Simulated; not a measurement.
Single point on Mg

Cell: elemental Mg built from the ReO3 structure and then distorted.

Computed with DFT, PBE, all-electron full-potential LAPW, scalar-relativistic, point nucleus in a development build. Brillouin zone: 2×2×2 (shift 0.5, 0.5, 0.5 mesh steps), Fermi–Dirac smearing of 0.15 eV; a denser mesh would shift the values. For a metal, stress, forces and moments on so few k-points can be far from the converged ones. Spin-restricted. Labels count atoms in the order given.

```
CELL_PARAMETERS angstrom
5.96012 0.08228 0.18013
0.08228 5.51174 0.03479
0.18013 0.03479 5.70147
ATOMIC_POSITIONS crystal
Mg 0.22686 0.62293 0.21145
Mg 0.73405 0.66262 0.21405
Mg 0.25652 0.18325 0.23235
Mg 0.25941 0.67180 0.72322
```

```
atom  Fx (eV/Å)  Fy (eV/Å)  Fz (eV/Å)
 Mg1      0.041      2.201      0.290
 Mg2     -0.240     -0.015     -0.006
 Mg3      0.149     -2.202      0.074
 Mg4      0.050      0.016     -0.359
```

Stress (GPa; xx, yy, zz, yz, xz, xy; compression positive): -2.41, 2.28, -0.91, -0.32, -0.17, -0.39.

```yaml
All-electron_free_energy_E_−_TS_its_zero_hangs_on_the_relativistic_scheme_and_nucleus: -21803.314 eV
Pressure: -0.35 GPa
Largest_force: 2.220 eV/Å
```

(1) Now r2SCAN by all-electron PAW datasets generated for the cell without frozen cores, scalar-relativistic, point nucleus at the same geometry. How do the results move?

(2) The same cell and mesh under LDA (PW92) by all-electron full-potential LAPW, scalar-relativistic, point nucleus: what changes?

## Answers

(1) Against PBE, the pressure decreases by 0.29 GPa to -0.64 GPa, and the forces move by 0.051 eV/Å (r.m.s. over the atoms).

```tsv
atom	Fx (eV/Å)	Fy (eV/Å)	Fz (eV/Å)
Mg1	0.057	2.279	0.307
Mg2	-0.258	-0.026	-0.009
Mg3	0.151	-2.256	0.072
Mg4	0.050	0.004	-0.370
```

(2) Against PBE, the pressure falls by 0.66 GPa to -1.01 GPa, and the forces move by 0.085 eV/Å (r.m.s. over the atoms).

```
atom  Fx (eV/Å)  Fy (eV/Å)  Fz (eV/Å)
 Mg1      0.050      2.095      0.272
 Mg2     -0.230     -0.023     -0.004
 Mg3      0.138     -2.075      0.066
 Mg4      0.042      0.003     -0.334
```
